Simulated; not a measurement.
## Trial structures of Mn3B2P: starts and ends

Computed with DFT PBE, scalar-relativistic, plane waves, PAW. All cells share a 420 eV cutoff and Γ-centred k meshes spaced about 0.3 Å⁻¹ or finer (0.25 for metals, 2π included). Collinear spin in cells that started with moments and kept them past the coarse steps, no spin elsewhere.

Each guess was relaxed in cell and atoms at zero pressure, within the symmetry of its start. These are static total energies at zero pressure. Coordination counts B or P atoms around Mn (for each partner element, those within 1.25 times its shortest distance or 1.15 times the sum of covalent radii, where it is the nearest in units of that sum or under 1.3; a plus sign parts groups by distance over the sum of covalent radii; a slash parts the counts of unlike sites).

| guess | made from | start group | V start (Å³/atom) | end group | V end (Å³/atom) | coordination at the end | gap on mesh (eV) | largest moment (μB) | E over the lowest end (meV/atom) |
| --- | --- | --- | --- | --- | --- | --- | --- | --- | --- |
| 1 | Ti3NbAl2 type | P-3m1 | 13.6 | P-3m1 | 9.5 | Mn 4+3/6+2 | 0 | 1.0 | 21 |
| 2 | Ti2CuSb3 type | P-4m2 | 12.5 | P-4m2 | 9.6 | Mn 7/8 | 0 | 2.2 | 19 |
| 3 | Y3GeS2 type | P-3m1 | 12.3 | P-3m1 | 10.4 | Mn 6 | 0 | 2.1 | 0 |
| 4 | MgSc3Ru2 type | P4/mmm | 14.2 | P4/mmm | 8.9 | Mn 8 | 0 | 0.0 | 75 |
| 5 | random cell | P6/mmm | 13.5 | ? | ? | ? | ? | ? | ? |

Guess 5 as it starts:

```yaml
crystal:
  lattice:
    - [4.26983, 0.00000, 0.00000]
    - [-2.13491, 3.69778, 0.00000]
    - [0.00000, 0.00000, 5.14664]
  atoms:
    - { symbol: Mn, position: [0.50000, 0.00000, 0.00000] }
    - { symbol: Mn, position: [0.00000, 0.50000, 0.00000] }
    - { symbol: Mn, position: [0.50000, 0.50000, 0.00000] }
    - { symbol: B, position: [0.33333, 0.66667, 0.50000] }
    - { symbol: B, position: [0.66667, 0.33333, 0.50000] }
    - { symbol: P, position: [0.00000, 0.00000, 0.00000] }
```

Problem. Predict the end of this guess and its energy over the lowest end.

Solution. It ends in space group P6/mmm (No. 191), with a = 5.108 Å, c = 2.875 Å, 10.8 Å³/atom and no gap; its coordination is Mn 6, with moments up to 1.6 μB. It lies 54 meV/atom over the lowest end, above guess 1 and below guess 4. Counting B or P atoms around Mn, this end and the lowest (guess 3) both have Mn 6.

```
CELL_PARAMETERS angstrom
5.10767 0.00000 0.00000
-2.55384 4.42337 0.00000
0.00000 0.00000 2.87506
ATOMIC_POSITIONS crystal
Mn 0.50000 0.00000 0.00000
Mn 0.00000 0.50000 0.00000
Mn 0.50000 0.50000 0.00000
B 0.33333 0.66667 0.50000
B 0.66667 0.33333 0.50000
P 0.00000 0.00000 0.00000
```

Energies over the elements count from the elements' standard structures at the same level, with no fitted energy shifts. The references include black phosphorus.

Problem. Is the lowest end bound against the elements?

Solution. Yes: its formation energy is −0.14 eV/atom. Whether it is stable depends on the other phases of the system, which aren't compared here.

For metals, differences of a few meV/atom aren't resolved. The reference form of P is held partly by dispersion forces, which this level lacks. Another magnetic order may lie lower. Cells relaxed within their symmetry can be saddle points. A lower structure may well exist outside this small set. Some types were kept out of the candidates beforehand, so the set may lack a known form.

Run times: 10 of the runs behind this (PBE cell relaxation; inputs of 6 atoms) needed 42 s to 4.5 min of wall time each (median 1.7 min), on one thread of Arm Neoverse V1. Launch command: `dft run input.yaml --threads 1 --pin off --max-ram 2560MiB --backend cpu --events-out ev --progress --plain --runs-dir out`. The hosts were shared, so the times are rough. The program was a development build.
